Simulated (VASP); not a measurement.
# BN: forms and broadenings of the independent-particle spectrum

BN, P6_3/mmc (no. 194), 4 atoms in the cell. PBE, independent-particle dielectric function; PAW potentials N, B (PBE set).

## Input

INCAR.step1:
```
PREC     = Accurate       # precision mode
ENCUT    = 460            # plane-wave cutoff, eV
ISMEAR   = 0              # smearing method
SIGMA    = 0.02           # smearing width, eV
EDIFF    = 1E-8           # SCF threshold, eV
LASPH    = True           # aspherical terms in the spheres
KPAR     = 4            
LWAVE    = False          # write WAVECAR
LCHARG   = False          # write CHGCAR
LEPSILON = True           # dielectric tensor by DFPT
```

INCAR.step2, as INCAR.step1 but for:
```
- LWAVE = False
- LEPSILON = True
+ LWAVE = True
+ NBANDS = 56
```

INCAR.step3, as INCAR.step2 but for:
```
- EDIFF = 1E-8
- LWAVE = True
+ EDIFF = 1E-7
+ LWAVE = False
+ LOPTICS = True
+ NEDOS = 2000
+ CSHIFT = 0.1
+ ALGO = None
+ NELM = 1
+ ISTART = 1
```

INCAR.step4, as INCAR.step3 but for:
```
+ LNABLA = True
```

INCAR.step5, as INCAR.step4 but for:
```
- LNABLA = True
+ LPEAD = True
+ IPEAD = 2
```

INCAR.step6, as INCAR.step5 but for:
```
- IPEAD = 2
+ IPEAD = 3
```

INCAR.step7 changes the same tag again: IPEAD = 4.

INCAR.step8, as INCAR.step7 but for:
```
- CSHIFT = 0.1
- LPEAD = True
- IPEAD = 4
+ CSHIFT = 0.03
```

INCAR.step9, as INCAR.step8 but for:
```
- CSHIFT = 0.03
+ CSHIFT = 0.5
```

INCAR.step10 changes the same tag again: CSHIFT = 0.01.

INCAR.step11, as INCAR.step10 but for:
```
- ISMEAR = 0
- CSHIFT = 0.01
+ ISMEAR = -5
+ CSHIFT = 0.1
```

INCAR.step12, as INCAR.step11 but for:
```
- ISMEAR = -5
- SIGMA = 0.02
+ ISMEAR = 0
+ SIGMA = 0.2
```

INCAR.step13, as INCAR.step12 but for:
```
- SIGMA = 0.2
+ SIGMA = 0.02
+ OMEGAMAX = 12
```

INCAR.step14, as INCAR.step13 but for:
```
- OMEGAMAX = 12
+ OMEGAMAX = 60
```

KPOINTS:
```
k-points
0
Gamma
  10 10 4
```

POSCAR:
```
BN
1.0
    2.4982400000      0.0000000000      0.0000000000
   -1.2491200000      2.1635393048      0.0000000000
    0.0000000000      0.0000000000      6.6357000000
N B
2 2
Direct
    0.6666666667      0.3333333333      0.2500000000
    0.3333333333      0.6666666667      0.7500000000
    0.6666666667      0.3333333333      0.7500000000
    0.3333333333      0.6666666667      0.2500000000
```

Commands (each step's output is kept before the next begins):
```
cat potpaw_PBE.64/N/POTCAR potpaw_PBE.64/B/POTCAR > POTCAR
cp INCAR.step1 INCAR
mpirun -np 4 vasp_std > vasp.out
rm WAVECAR CHG
cp INCAR.step2 INCAR
mpirun -np 4 vasp_std > vasp.out
cp INCAR.step3 INCAR
mpirun -np 4 vasp_std > vasp.out
cp INCAR.step4 INCAR
mpirun -np 4 vasp_std > vasp.out
cp INCAR.step5 INCAR
mpirun -np 4 vasp_std > vasp.out
cp INCAR.step6 INCAR
mpirun -np 4 vasp_std > vasp.out
cp INCAR.step7 INCAR
mpirun -np 4 vasp_std > vasp.out
cp INCAR.step8 INCAR
mpirun -np 4 vasp_std > vasp.out
cp INCAR.step9 INCAR
mpirun -np 4 vasp_std > vasp.out
cp INCAR.step10 INCAR
mpirun -np 4 vasp_std > vasp.out
cp INCAR.step11 INCAR
mpirun -np 4 vasp_std > vasp.out
cp INCAR.step12 INCAR
mpirun -np 4 vasp_std > vasp.out
cp INCAR.step13 INCAR
mpirun -np 4 vasp_std > vasp.out
cp INCAR.step14 INCAR
mpirun -np 4 vasp_std > vasp.out
```

## Result

- Direct gap on the mesh (eV): 4.69
- Gap on the mesh (eV): 4.24
- Bands: 56

One ground state, settings moved in the last step alone:

| Settings | ε at zero frequency | Mean energy of the absorption, weighted by Im ε (eV) | Time (s) |
|---|---|---|---|
| longitudinal form, CSHIFT 0.1 | 4.22 | 11.53 | 3 |
| transversal form (LNABLA) | 4.02 | 11.50 | 3 |
| finite differences (LPEAD), order 2 | 4.20 | 11.58 | 6 |
| finite differences (LPEAD), order 3 | 4.21 | 11.55 | 6 |
| finite differences (LPEAD), order 4 | 4.22 | 11.54 | 8 |
| CSHIFT 0.5 | 4.21 | 11.52 | 3 |
| tetrahedron method | 4.13 | 11.71 | 4 |
| SIGMA 0.2 | 4.22 | 11.53 | 3 |
| OMEGAMAX 12, which cuts the spectrum short | 2.97 | – | 2 |
| OMEGAMAX 60 | 4.22 | 11.53 | 2 |

The mean energy covers the spectrum up to 20 eV.

On the same mesh, density-functional perturbation theory with local fields gives ε = 4.06.

Limits: The 10×10×4 mesh is coarse for a spectrum: peaks stand apart that a denser mesh merges; ε and the spectrum are means over the tensor's diagonal, which can differ by direction here.

VASP 6.6.1 took 126 s on 4 cores (Intel Xeon Platinum 8488C (Sapphire Rapids)), a shared host.
